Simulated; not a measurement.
**Relaxing ZrS2 in the fluorite type**

First guess:

```xyz
3
Lattice="0.0000 2.8846 2.8846 2.8846 0.0000 2.8846 2.8846 2.8846 0.0000" Properties=species:S:1:pos:R:3 pbc="T T T"
Zr    0.0000    0.0000    0.0000
S     1.4423    1.4423    1.4423
S     4.3270    4.3270    4.3270
```

Method: DFT, PBE, PAW with the program's default frozen-core files, scalar-relativistic.

Cell and atoms relax within the symmetry of the start on a 12×12×12 k mesh with 0.05 eV Fermi–Dirac smearing.

The start is built from a prototype, known or not as a phase of this compound; the cutoff is 420 eV.

(1) What is the pressure of the first guess?

(2) What does it relax to?

(3) How much energy does the relaxation release?

Results:

(1) 41.3 GPa.

(2) a = 6.263 Å, b = 6.263 Å, c = 6.263 Å, α = 90.00°, β = 90.00°, γ = 90.00° (conventional cell), 20.47 Å³ per atom:
```
CELL_PARAMETERS angstrom
0.00000 3.13147 3.13147
3.13147 0.00000 3.13147
3.13147 3.13147 0.00000
ATOMIC_POSITIONS crystal
Zr 0.00000 0.00000 0.00000
S 0.25000 0.25000 0.25000
S 0.75000 0.75000 0.75000
```

(3) 472 meV/atom.

The run behind this (3 atoms in its input) needed 27 s (wall time) on one thread (processor not recorded). The command was `dft run input.yaml --threads 1 --pin off --max-ram 3072MiB --backend cpu --events-out ev --progress --plain --runs-dir out`. The program was a development build.
